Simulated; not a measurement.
## Two states of Na$_{3}$Lu$_{4}$S$_{8}$

```
Lu S Na
1.0
     3.76117    6.41088   -0.24868
    -3.94293    6.51583   -0.13969
    -0.06179   -2.34389    6.88660
Lu S Na
4 8 3
Cartesian
  3.7486 6.3814 -0.1811
  1.5024 9.4951 -0.2135
  -2.0250 7.3584 6.6171
  -0.0454 4.1813 6.6132
  -0.1631 -0.0247 5.4849
  -2.0093 3.1423 5.3790
  1.6995 2.9725 5.2088
  -0.1615 6.1257 5.2352
  -0.1598 4.3638 1.3131
  -1.9652 7.3681 1.3753
  1.9185 7.5122 1.1987
  -0.2852 10.7393 1.1982
  0.0007 2.0103 3.4590
  1.8293 5.2238 3.2495
  -0.0160 8.6813 3.0376
```

The numbers come from plane-wave PAW DFT: r2SCAN, 500 eV, 3×3×3 (shifted by 0, 0, 0.5 steps) k points, fermi-dirac occupations (width 0.1 eV). Nothing was relaxed. The cell carries a charge of +2 e on a uniform background.

State A: no moments (no spin polarisation). State B: S9 down (collinear spin).

Problem. Compare the two self-consistent states.

Solution. State B is lower by 1.7 meV an atom at zero smearing; in free energy at this smearing B lies -0.8 meV an atom from A. So small a gap isn't resolved on this mesh where a state is a metal.

| state | free energy (meV/atom) | largest moment in a small sphere (μB) | net moment (μB/cell) | gap on mesh (eV) | pressure (GPa) | largest force (eV/Å) |
| --- | --- | --- | --- | --- | --- | --- |
| A | 0.8 | 0.00 | 0.00 | metal | n/a | 4.07 |
| B | 0.0 | 0.33 | 0.85 | metal | n/a | 3.99 |

Origin: a cell with a point defect, so it need not be a known compound. Caveats: the k mesh is coarse if the cell is a metal; atoms or cell far from equilibrium; charged cell with a uniform background; many states at the Fermi level without spin polarisation, so a magnetic state may lie lower.

Time and hardware: of two timed runs behind this (inputs of 15 atoms), the shorter needed 88 s of wall time and the longer 5 min, on 2 threads (processor not recorded). The program was a development build.
